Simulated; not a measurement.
All numbers below come from an electronic-structure code, DFT PBE, scalar-relativistic, plane waves, PAW. All cells share a 420 eV cutoff and Γ-centred k meshes spaced at most about 0.3 Å⁻¹ (2π included). No spin polarisation in the final relaxations.

Temperature and zero-point effects are left out.

Two relaxed structures of Mg₃ZnTe₄:

A.

```xyz
8
Lattice="6.4290 0.0000 0.0000 0.0000 6.4290 0.0000 0.0000 0.0000 6.4290" Properties=species:S:1:pos:R:3 pbc="T T T"
Mg    3.2145    0.0000    0.0000
Mg    0.0000    0.0000    3.2145
Mg    0.0000    3.2145    0.0000
Zn    3.2145    3.2145    3.2145
Te    1.6540    4.7750    1.6540
Te    1.6540    1.6540    4.7750
Te    4.7750    4.7750    4.7750
Te    4.7750    1.6540    1.6540
```

B.

```xyz
8
Lattice="4.2093 0.0000 0.0000 -2.1047 3.6454 0.0000 0.0000 0.0000 13.6057" Properties=species:S:1:pos:R:3 pbc="T T T"
Mg    0.0000    0.0000    6.8029
Mg    0.0000    0.0000   10.2590
Mg    0.0000    0.0000    3.3467
Zn    0.0000    0.0000    0.0000
Te    0.0000    2.4302   11.9954
Te    0.0000    2.4302    5.0759
Te    2.1047    1.2151    1.6103
Te    2.1047    1.2151    8.5299
```

Question: Which would you expect to be lower, and how large is the difference?

Answer: A is lower, by 115 meV/atom. A has Mg and Zn ordered on zinc blende sites, space group P-43m (No. 215), 33.2 Å³/atom and a gap of 1.81 eV on its mesh; B has Mg and Zn ordered on nickel arsenide sites, space group P-3m1 (No. 164), 26.1 Å³/atom and a gap of 0.22 eV. Counting Te atoms around Mg and Zn (those within 1.25 times the shortest such distance or 1.15 times the sum of covalent radii, 1.27 where that leaves under three), A has Mg 4, Zn 4 and B has Mg 6, Zn 6. The lower one is the more open, so pressure narrows the difference. Both come from invented guesses.

Spin–orbit coupling, which can matter for Te, is left out. Kohn–Sham gaps at this level usually fall short of measured ones. The missing spin–orbit coupling can work the other way here. Cells relaxed within their symmetry can be saddle points.

Of two of the runs behind this (PBE cell relaxation; inputs of 8 atoms), the shorter took 59 s of wall time and the longer 3.1 min, on one thread of Arm Neoverse V2. Launch command: `dft run input.yaml --threads 1 --pin off --max-ram 2560MiB --backend cpu --events-out ev --progress --plain --runs-dir out`. The hosts were shared, so the times are rough. The program was a development build.
